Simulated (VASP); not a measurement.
Write the native input for VASP 6.6.1 that does the following.

```
Task                   : single point
Functional             : PBE
Potentials or basis    : VASP PAW PBE potentials, release 64 (Mg, Cl)
Cutoff                 : 520 eV
k mesh                 : 6 × 6 × 8
Occupations            : fermi-dirac, width 0.05 eV
Spin                   : no spin polarisation
Further INCAR settings : ALGO = Normal; EDIFF = 1e-07; NBANDS = 15
```

The structure of MgCl2 lies in POSCAR:

```
MgCl2
1.0
    4.4480600000      0.0000000000      0.0000000000
    0.0000000000      4.4480600000      0.0000000000
    0.0000000000      0.0000000000      3.3157100000
Mg Cl
1 2
Direct
    0.0000000000      0.0000000000      0.0000000000
    0.5000000000      0.0000000000      0.5000000000
    0.0000000000      0.5000000000      0.5000000000
```

The cell was built by a generator and needn't be a form met in nature.

These files were run (other wordings do the same):

INCAR

```
PREC     = Accurate       # precision mode
ENCUT    = 520            # plane-wave cutoff, eV
EDIFF    = 1E-7           # SCF threshold, eV
ISMEAR   = -1             # smearing method
SIGMA    = 0.05           # smearing width, eV
LREAL    = False          # projectors in reciprocal space
LASPH    = True           # aspherical terms in the spheres
NELM     = 60             # most SCF steps
ALGO     = Normal         # electronic algorithm
ISIF     = 2              # what is computed and relaxed
LWAVE    = False          # write WAVECAR
LCHARG   = False          # write CHGCAR
GGA      = PE             # functional
NBANDS   = 15             # bands
```

KPOINTS

```
Automatic mesh
0
Gamma
  6 6 8
```

Potentials or basis: VASP PAW PBE potentials, release 64 (Mg, Cl).

Command:

```bash
$ cat potpaw_PBE.64/Mg/POTCAR potpaw_PBE.64/Cl/POTCAR > POTCAR
$ mpirun -np 1 vasp_std > vasp.out
```

Results of the run:

* Pressure: -0.2 GPa
* Band gap on the k mesh: 0.99 eV, indirect (least direct gap 1.42 eV)

It took 33 s on 1 thread of Intel(R) Xeon(R) Platinum 8488C (Sapphire Rapids), on a shared host, peak memory 0.2 GiB.
